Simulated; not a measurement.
PbO-type BiN

Method: PBE, scalar-relativistic; no spin polarisation; PAW, 420 eV, Γ-centred 8×8×6 mesh, 0.05 eV Gaussian smearing; PAW files: the program's generated set soft_2.

```
Bi N
1.0
     4.05231    0.00000    0.00000
     0.00000    4.05231    0.00000
     0.00000    0.00000    5.31189
Bi N
2 2
Direct
  0.50000 0.00000 0.20865
  0.00000 0.50000 0.79135
  0.00000 0.00000 0.00000
  0.50000 0.50000 0.00000
```

The start was a prototype's sites filled with these elements, not a measured cell.

The geometry was relaxed with PBE and stays fixed; the gap of the first row includes a band path, the others are on their meshes. A negative pressure means that the level wants a smaller cell.

```json
{"level": "PBE", "k-mesh": "8×8×6", "gap (eV)": "metal", "P (GPa)": "0.0", "rough cost (core-min)": "–"}
{"level": "r²SCAN", "k-mesh": "8×8×6, 500 eV", "gap (eV)": "metal", "P (GPa)": "-2.9", "rough cost (core-min)": "0.27"}
{"level": "PBEsol", "k-mesh": "8×8×6", "gap (eV)": "metal", "P (GPa)": "-3.2", "rough cost (core-min)": "0.11"}
{"level": "LDA", "k-mesh": "8×8×6", "gap (eV)": "metal", "P (GPa)": "-5.2", "rough cost (core-min)": "0.12"}
```

Q: What do the gap and the pressure become under PBE with spin–orbit coupling (8×8×6)?

A: Gap zero (metallic), pressure 0.6 GPa; cost roughly 70 core-seconds.

**Reading the ladder.**

The pressures rise from LDA over PBEsol to PBE. The gradient terms favour an uneven density and so weaken the binding; PBEsol's are smaller than PBE's, and LDA has none.

Pressures are a third of the stress tensor's trace; costs are rough, on shared cores (Arm Neoverse V2).
